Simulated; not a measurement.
Calculated ²⁰⁹Bi nuclear quadrupole resonance for Bi4Se3 under strain

Cell: a structure deposited in the COD, relaxed with PBE at fixed cell and then changed (z compressed by 2 %, ions relaxed).

```yaml
crystal:
  lattice:
    - [2.13500, 1.23264, 13.06666]
    - [-2.13500, 1.23264, 13.06666]
    - [0.00000, -2.46529, 13.06666]
  atoms:
    - { symbol: Bi, position: [0.14429, 0.14429, 0.14429] }
    - { symbol: Bi, position: [0.85571, 0.85571, 0.85571] }
    - { symbol: Bi, position: [0.28689, 0.28689, 0.28689] }
    - { symbol: Bi, position: [0.71311, 0.71311, 0.71311] }
    - { symbol: Se, position: [0.41867, 0.41867, 0.41867] }
    - { symbol: Se, position: [0.58133, 0.58133, 0.58133] }
    - { symbol: Se, position: [0.00000, 0.00000, 0.00000] }
```

Atom numbers follow the list; atoms alike are taken as one site, whose name carries the number of the first.

Method: Kohn–Sham DFT, PBE, plane waves and PAW, scalar-relativistic, 420 eV cutoff, Γ-centred 13×13×13 k-points, Fermi–Dirac smearing 0.05 eV.

²⁰⁹Bi: I = 9/2, Q = -516.0 mb (year-2017 value). Static lattice, zero field.

Sites with a gradient: Bi1 (atoms 1, 2; 3 Bi at 3.03 Å, 3 Se at 3.38 Å); Bi3 (atoms 3, 4; 6 Se at 2.90–3.06 Å).

Problem. The simulated spectrum has lines at 2.61, 4.07, 5.22, 7.83, 8.14, 10.4, 12.2, 16.3 MHz. Sort them into the sets that belong together, and say which site each set most likely comes from.

Solution. For I = 9/2 and η = 0 the lines are |C_Q|/24 times 1, 2, 3 and 4; η shifts the lowest up most. Bi1: 4.07, 8.14, 12.2, 16.3 MHz (|C_Q| = 97.7 MHz, η = 0.00). Bi3: 2.61, 5.22, 7.83, 10.4 MHz (|C_Q| = 62.7 MHz, η = 0.00).

The sites follow from the calculation. An axis of threefold or higher order runs through Bi3 and Bi1, so V_zz lies along it and η is zero.

The run finds no gap above 0.1 eV (a metal, or nearly one), so the gradients can move by 10 % or more with the k-mesh. Spin–orbit coupling is left out, which by the program's warning shifts gradients at and beside heavy atoms such as Bi by some per cent, and by up to a factor of two. Newer work puts Q(²⁰⁹Bi) near −420 mb, which would lower these couplings by about a fifth.

The run behind this (7 atoms in its input) took 3.6 min of wall time on one thread of Intel Xeon 6975P-C (Granite Rapids), with a peak memory of 2.5 GiB. Command: `dft run input.yaml --threads 1 --pin off --max-ram 3072MiB --backend cpu --events-out ev --progress --plain --runs-dir out`. The host was shared with other jobs. The program was a development build.
